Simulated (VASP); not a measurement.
# PbSe: density of states

PbSe, Fm-3m (no. 225), 2 atoms in the cell. PBE; PAW potentials Pb_d, Se (PBE set).

What the run is for: density of states.

## Input

INCAR.step1:
```
GGA      = PE             # functional
ISMEAR   = 0              # smearing method
SIGMA    = 0.03           # smearing width, eV
LWAVE    = F              # write WAVECAR
LCHARG   = T              # write CHGCAR
NBANDS   = 26             # bands
PREC     = Accurate       # precision mode
LASPH    = T              # aspherical terms in the spheres
LREAL    = F              # projectors in reciprocal space
ALGO     = Normal         # electronic algorithm
EDIFF    = 1E-6           # SCF threshold, eV
NELM     = 120            # most SCF steps
GGA_COMPAT= F            
ENCUT    = 480            # plane-wave cutoff, eV
EFERMI   = MIDGAP        
```

INCAR.step2, as INCAR.step1 but for:
```
- ISMEAR = 0
- SIGMA = 0.03
- LCHARG = T
+ ISMEAR = -5
+ LCHARG = F
+ NEDOS = 4001
+ LORBIT = 11
+ EMIN = -8.7861
+ EMAX = 13.2139
+ ICHARG = 11
```

KPOINTS.step1:
```
k-points
0
Gamma
  6 6 6
```

KPOINTS.step2:
```
Automatic mesh
0
Gamma
  18 18 18
  0 0 0
```

POSCAR:
```
PbSe
1.0
    0.0000000000      3.0606500000      3.0606500000
    3.0606500000      0.0000000000      3.0606500000
    3.0606500000      3.0606500000      0.0000000000
Pb Se
1 1
Direct
    0.0000000000      0.0000000000      0.0000000000
    0.5000000000      0.5000000000      0.5000000000
```

Commands (each step's output is kept before the next begins):
```
cat potpaw_PBE.64/Pb_d/POTCAR potpaw_PBE.64/Se/POTCAR > POTCAR
cp INCAR.step1 INCAR
cp KPOINTS.step1 KPOINTS
mpirun -np 1 vasp_std > vasp.out
cp INCAR.step2 INCAR
cp KPOINTS.step2 KPOINTS
mpirun -np 1 vasp_std > vasp.out
```

## Result

- Gap on the mesh (eV): 0.292
- Fermi level (eV): 5.214

Limits: Spin-orbit coupling is off, though it shifts bands of the heavy elements by a tenth of an eV or more.

VASP 6.6.1 took 53 s on 1 core (Intel Xeon 6975P-C (Granite Rapids)), a shared host.
